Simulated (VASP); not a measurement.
Base run

VASP input. INCAR
```
ISMEAR = -1
SIGMA = 0.02
ISIF = 2
LHFCALC = .TRUE.
GGA = PE
HFSCREEN = 0.20787
NBANDS = 15
LASPH = .TRUE.
LMAXMIX = 4
NELM = 60
LREAL = .FALSE.
EDIFF = 1E-8
ALGO = Normal
PREC = Accurate
ENCUT = 520.0
ISTART = 1
ICHARG = 0
NELMIN = 4
```

KPOINTS
```
mesh
0
Gamma
2 2 2
0 0 0
```

POSCAR
```
ZnO
1.0
     0.000000    2.310000    2.310000
     2.310000    0.000000    2.310000
     2.310000    2.310000    0.000000
Zn O
1 1
Direct
  0.000000 0.000000 0.000000
  0.250000 0.250000 0.250000
```

Potentials (PBE.64), in the order of POSCAR: Zn O

The WAVECAR comes from an earlier, cheaper step on the same cell.

VASP prints the stress at a fixed plane-wave basis, so it holds the Pulay stress of this cutoff.

It gives a pressure of -1.56 GPa, with a gap of 2.40 eV on the mesh.

(1) What changes with HFRCUT = -1?

## Answers

(1) The pressure rises by 0.93 GPa, the gap falls by 0.08 eV, and the free energy changes by +89.41 meV/atom.

The k-mesh is coarse, so these values belong to this mesh and can lie far from the converged ones. This cubic structure is a model: it isn't the usual form of the substance at ambient conditions, and such phases are metastable or hypothetical. A gap read on the mesh is an upper bound of this method's gap, since the mesh can miss a band edge. Potentials made with PBE were used with another functional.

Of two timed runs behind this (inputs of 2 atoms), the shorter took 8.9 s of wall time and the longer 9.3 s, on one MPI rank (processor not recorded). Launch command: `vasp_std`. The hosts were shared with other jobs, which can slow a run.
